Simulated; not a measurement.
Method: DFT PBE, scalar-relativistic, plane waves, PAW. All cells share a 420 eV cutoff and Γ-centred k meshes spaced at most about 0.3 Å⁻¹ (about 0.25 or finer for metals, 2π included). No spin polarisation.

Each guess is relaxed in cell and atoms at zero pressure, on a coarse mesh first where it starts far from rest and then on a converged one. The steps can't lower the symmetry of the start, but it can rise. Energies are static (0 K, no zero-point motion).

Two unrelaxed guesses for AlIn2As2P:

A.

```cif
data_structure
_symmetry_space_group_name_H-M 'P4mm'
_symmetry_Int_Tables_number 99
_cell_length_a 4.2282
_cell_length_b 4.2282
_cell_length_c 7.4488
_cell_angle_alpha 90.000
_cell_angle_beta 90.000
_cell_angle_gamma 90.000
_cell_volume 133.17
loop_
_atom_site_label
_atom_site_type_symbol
_atom_site_symmetry_multiplicity
_atom_site_Wyckoff_symbol
_atom_site_fract_x
_atom_site_fract_y
_atom_site_fract_z
_atom_site_occupancy
Al1 Al 1 a 0.00000 0.00000 0.85136 1
In1 In 1 b 0.50000 0.50000 0.21651 1
In2 In 1 a 0.00000 0.00000 0.18430 1
P1 P 1 a 0.00000 0.00000 0.46430 1
As1 As 2 c 0.50000 0.00000 0.35961 1
```

B.

```cif
data_structure
_symmetry_space_group_name_H-M 'P-3m1'
_symmetry_Int_Tables_number 164
_cell_length_a 4.3910
_cell_length_b 4.3910
_cell_length_c 7.2854
_cell_angle_alpha 90.000
_cell_angle_beta 90.000
_cell_angle_gamma 120.000
_cell_volume 121.65
loop_
_atom_site_label
_atom_site_type_symbol
_atom_site_symmetry_multiplicity
_atom_site_Wyckoff_symbol
_atom_site_fract_x
_atom_site_fract_y
_atom_site_fract_z
_atom_site_occupancy
Al1 Al 1 b 0.00000 0.00000 0.50000 1
In1 In 2 d 0.66667 0.33333 0.66421 1
P1 P 1 a 0.00000 0.00000 0.00000 1
As1 As 2 d 0.66667 0.33333 0.27237 1
```

Question: Do they relax into the same structure? If not, which is lower?

Answer: No. B ends lower, by 0.35 eV/atom. A: P4mm at 22.2 Å³/atom → P4mm at 31.6 Å³/atom; B: P-3m1 at 20.3 Å³/atom → P6/mmm at 21.0 Å³/atom. Counting As or P atoms around Al and In (for each partner element, those within 1.25 times its shortest distance or 1.15 times the sum of covalent radii, where it is the nearest in units of that sum or under 1.3; the shortest distance is added where it is long for a bond; a slash parts the counts of unlike sites), the end of A has Al 1, In 4/4 from 3.6 Å and the end of B has Al 8 from 2.8 Å, In 5. End of A. Conventional cell: a = 4.555 Å, c = 9.136 Å. Al is surrounded by 1 P at 2.40 Å and 1 In at 2.98 Å; around In on its first site lie 4 As at 3.02 Å and 4 In at 3.32 Å; around P lie 1 Al at 2.40 Å, 4 As at 2.48 Å and 1 In at 3.75 Å; As is surrounded by 2 P at 2.48 Å, 2 In at 3.02 Å, 4 As at 3.22 Å and 2 In at 3.59 Å; 1 more site not described. End of B. Conventional cell: a = 5.126 Å, c = 5.539 Å. Al is surrounded by 2 P at 2.77 Å and 6 As at 2.96 Å; In is surrounded by 2 As at 2.77 Å, 3 In at 2.96 Å and 3 P at 2.96 Å; P is surrounded by 2 Al at 2.77 Å and 6 In at 2.96 Å; As has 2 In at 2.77 Å, 3 As at 2.96 Å and 3 Al at 2.96 Å.

Ends held by symmetry can be saddle points. Even the lowest of the cells shown lies +0.11 eV/atom against the elements. Some structure types and database cells were kept out of the candidates from the start, so a known form may be missing.
